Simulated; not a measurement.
**How far is this ZnCd₃S₄ from the hull?**

These are results of an electronic-structure code, DFT PBE, scalar-relativistic, plane waves, PAW, not measurements. All cells share a 420 eV cutoff and Γ-centred k meshes spaced at most about 0.3 Å⁻¹ (2π included). No spin polarisation.

Formation energies are uncorrected and refer to the elements' standard structures at the same level.

These are static total energies at zero pressure. The reference form of S is held partly by dispersion forces, which this level lacks.

The competitors are the elements and 10 reference phases of this chemical system (from databases or known types, among them Cd2S, CdS, CdS2, Zn3Cd, Zn3CdS4, ZnCd3S4, ZnCdS2, ZnS), relaxed at the same level; other known phases may be missing.

The candidate was reached from: Zn and Cd ordered on wurtzite sites.

```
Zn Cd S
1.0
     4.10013    0.00000    0.00000
    -2.05007    3.55082    0.00000
     0.00000    0.00000   13.48313
Zn Cd S
1 3 4
Direct
  0.00000 0.00000 0.24988
  0.66667 0.33333 0.00946
  0.66667 0.33333 0.49258
  0.00000 0.00000 0.75091
  0.66667 0.33333 0.19978
  0.66667 0.33333 0.68224
  0.00000 0.00000 0.42464
  0.00000 0.00000 0.94051
```

Task: Into what would it decompose?

Result: Its formation energy is -0.676 eV/atom. The lowest competing mixture at this composition is this:

```tsv
phase	space group	source	share of atoms	ΔE_f (eV/atom)
CdS	P6_3mc (No. 186)	COD	0.7500	-0.660
ZnS	F-43m (No. 216)	COD	0.2500	-0.822
```

The mixture lies at -0.701 eV/atom, and the candidate lies 25 meV/atom above it (24 meV/atom from unrounded values). The candidate matches no cell in the subsets of the Crystallography Open Database and the Materials Project at hand. Such a margin is small enough for a metastable phase. Checks: no imaginary mode on a 2×2×1 q mesh.
